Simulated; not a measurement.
Elements on the sites of an ideal diamond lattice, at a guessed lattice constant:

```
Si Ge
1.0
     2.77405    2.77405    5.54811
    -2.77405   -2.77405    5.54811
     8.32216   -5.54811    2.77405
Si Ge
10 10
Direct
  0.60000 0.00000 0.80000
  0.00000 0.00000 0.00000
  0.30000 0.50000 0.40000
  0.90000 0.50000 0.20000
  0.37500 0.87500 0.00000
  0.77500 0.87500 0.20000
  0.17500 0.87500 0.40000
  0.07500 0.37500 0.60000
  0.87500 0.37500 0.00000
  0.27500 0.37500 0.20000
  0.20000 0.00000 0.60000
  0.10000 0.50000 0.80000
  0.40000 0.00000 0.20000
  0.80000 0.00000 0.40000
  0.70000 0.50000 0.60000
  0.50000 0.50000 0.00000
  0.57500 0.87500 0.60000
  0.47500 0.37500 0.80000
  0.97500 0.87500 0.80000
  0.67500 0.37500 0.40000
```

Cell and atoms were relaxed without symmetry on coarser meshes and computed once more. Theory: DFT PBEsol, scalar-relativistic, plane waves, PAW.

Plane waves to 420 eV, a k mesh through Γ of 6×5×4 on the computed 20-atom cell and Gaussian smearing (0.02 eV); no spin polarisation.

The relaxation ran on 2×2×2 (shifted) and then 4×3×2 k points with a smearing of 0.1 eV, from sites shaken by 0.02 Å.

What does the relaxation give?

A volume of 21.29 Å³/atom and a gap on the mesh of 0.47 eV. It lies 0.01 eV/atom above the elements' standard states (static lattices, no corrections for gases). The atoms leave their sites by 0.05 Å (root mean square) and 0.07 Å at most, and the cell stretches by up to 0.0 % at fixed volume.

```
CELL_PARAMETERS angstrom
2.77146 2.77140 5.54248
-2.77337 -2.77313 5.54433
8.31198 -5.54019 2.77113
ATOMIC_POSITIONS crystal
Si 0.59401 0.99742 0.80491
Si 0.99928 0.00212 0.00307
Si 0.29443 0.50248 0.39931
Si 0.90381 0.50243 0.19501
Si 0.37001 0.87819 0.00027
Si 0.77971 0.87120 0.19550
Si 0.17775 0.87043 0.39776
Si 0.07786 0.37683 0.59603
Si 0.87583 0.37134 0.00294
Si 0.26814 0.37813 0.20424
Ge 0.19557 0.00282 0.59720
Ge 0.09531 0.49607 0.80020
Ge 0.40085 0.00131 0.19928
Ge 0.80492 0.99649 0.39506
Ge 0.70346 0.49678 0.59850
Ge 0.49787 0.50243 0.00619
Ge 0.57453 0.87697 0.60237
Ge 0.47545 0.36967 0.80289
Ge 0.96807 0.87846 0.80436
Ge 0.67328 0.37880 0.39325
```

An odd mesh misses points on the zone edge, so a gap read on it can be too wide.

Cost: 2 runs of about 11 core-minutes in all (earlier runs that led there not counted), on Arm Neoverse V2 (shared hosts).